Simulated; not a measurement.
# Al₂HgSe₄: input and output

The input, for the program (plane waves, PAW):

```yaml
crystal:
  lattice:
    - [0.0, 5.672424, 0.0]
    - [5.672424, 0.0, 0.0]
    - [2.836212, 2.836212, -5.302393]
  atoms:
    - { symbol: Al, position: [0.5, 0.5, 0.0] }
    - { symbol: Hg, position: [0.0, 0.0, 0.0] }
    - { symbol: Al, position: [0.75, 0.25, 0.5] }
    - { symbol: Se, position: [0.397, 0.417, 0.726] }
    - { symbol: Se, position: [0.583, 0.123, 0.274] }
    - { symbol: Se, position: [0.877, 0.857, 0.726] }
    - { symbol: Se, position: [0.143, 0.603, 0.274] }
  symmetry: { tolerance: 0.0003 }
kpoints:
  mp_grid: { grid: [5, 5, 5], shift: [0, 0, 0] }
  band_path:
    path:
      - [0.0, 0.0, 0.0]
      - [0.5, -0.5, 0.0]
      - [0.5, -0.5, 0.25]
      - [0.0, -0.5, 0.0]
      - [0.0, 0.0, 0.0]
      - [0.0, 0.0, 0.5]
      - [0.0, -0.35694483, 0.32152759]
      - [0.0, -0.64305517, -0.32152759]
      - [0.0, 0.0, 0.0]
      - [0.5, -0.5, 0.0]
      - [0.35694483, -0.64305517, -0.14305517]
    npoints: 6
magnetization:
  spin_polarized: false
scf:
  occupations: { method: gaussian, width: 0.0215 }
  lower_state_search: "off"
  max_iter: 200
hamiltonian:
  pseudopotentials: { kind: paw }
  xc: pbe
basis:
  ecutwfc: 420
  fft_grid_basis: typed
output:
  forces: true
  stress: true
  eigenvalues: true
  bader: true
  populations: true
  elf: true
  write_potential: true
  volumetric_format: npy
  dos:
    e_range: [-12, 8]
    de: 0.05
    projected: { site_lists: { Al: [Al], Hg: [Hg], Se: [Se] } }
checkpoint:
  read: saved_state
```

The run starts from an earlier solution of this cell. 

Parts of the output:

```
SCF iter   1: F=—  Δρ=4.99e-4  dr2=5.57e-4
SCF iter   2: F=—  Δρ=2.69e-4  dr2=1.38e-4
SCF iter   3: F=—  Δρ=6.89e-5  dr2=9.42e-6
SCF iter   4: F=—  Δρ=1.57e-5  dr2=4.44e-7
SCF iter   5: F=-36769.3727 eV  Δρ=3.64e-6  dr2=2.61e-8
Free energy (F): -36769.3727 eV
Harris-Foulkes:  -36769.3727 eV  (|F-HF|=7.23e-9)
Internal energy: -36769.3727 eV  (E = F + TS)
E sigma→0 (E₀):  -36769.3727 eV
Fermi energy:    7.7505 eV
--- Per-component energies (eV) ---
  E_band       = -2058.7928
  E_kinetic    = 1129.3171
  E_local      = -14007.7142  (includes V_loc(G=0)·N_el)
  E_nonlocal   = -2291.0526
  E_hartree    = 6697.9717
  E_xc         = -719.3160
  E_vxc        = -716.3382  (∫ρ·V_xc dr)
  E_paw        = -18522.6479  (= ΣΔE_a)
  E_vpaw       = 431.0620  (= ΣTr[D̂ρ^β])
  E_aug_tail   = -0.0014  (compensation charges beyond the density's cutoff)
  E_ewald      = -9055.9294
  E_smearing   =  0.0000  (= −TS)
--- Forces (eV/Å), atoms counted from 1 ---
  atom   1  Al     0.0000     0.0000     0.0000
  atom   2  Hg     0.0000     0.0000     0.0000
  atom   3  Al     0.0000     0.0000     0.0000
  atom   4  Se    -0.0582    -0.0484     0.5981
  atom   5  Se    -0.0484     0.0582    -0.5981
  atom   6  Se     0.0582     0.0484     0.5981
  atom   7  Se     0.0484    -0.0582    -0.5981
--- Stress (GPa, compression-positive) ---
        4.9285       0.0000       0.0000
        0.0000       4.9285       0.0000
        0.0000       0.0000       5.6259
  P = ⅓ Tr σ = 5.1609 GPa (51.609 kbar)
--- Löwdin populations: 7 sites ---
  site symbol       q [e]
     0     Al      2.5137
     1     Hg     18.8902
     2     Al      2.5391
     3     Se     16.3981
     4     Se     16.3981
     5     Se     16.3981
     6     Se     16.3981
  spilling = 0.0052 (of n_electrons = 90.0000)
--- Bader charges: 7 sites ---
  site symbol  charge [e]  shift [e]
     0     Al      2.1605     0.0003
     1     Hg      0.3576     0.0024
     2     Al      2.1135     0.0005
     3     Se     -1.1579     0.0004
     4     Se     -1.1579     0.0004
     5     Se     -1.1579     0.0004
     6     Se     -1.1579     0.0004
```

Total energies depend on the potentials used, so only differences within one code and one set of settings carry meaning.

Origin: a known structure type with other elements, at an estimated volume, so it need not be a known compound.

Timing: the run behind this (7 atoms in its input) took 1.9 min of wall time on one thread (processor not recorded). The program was a development build.
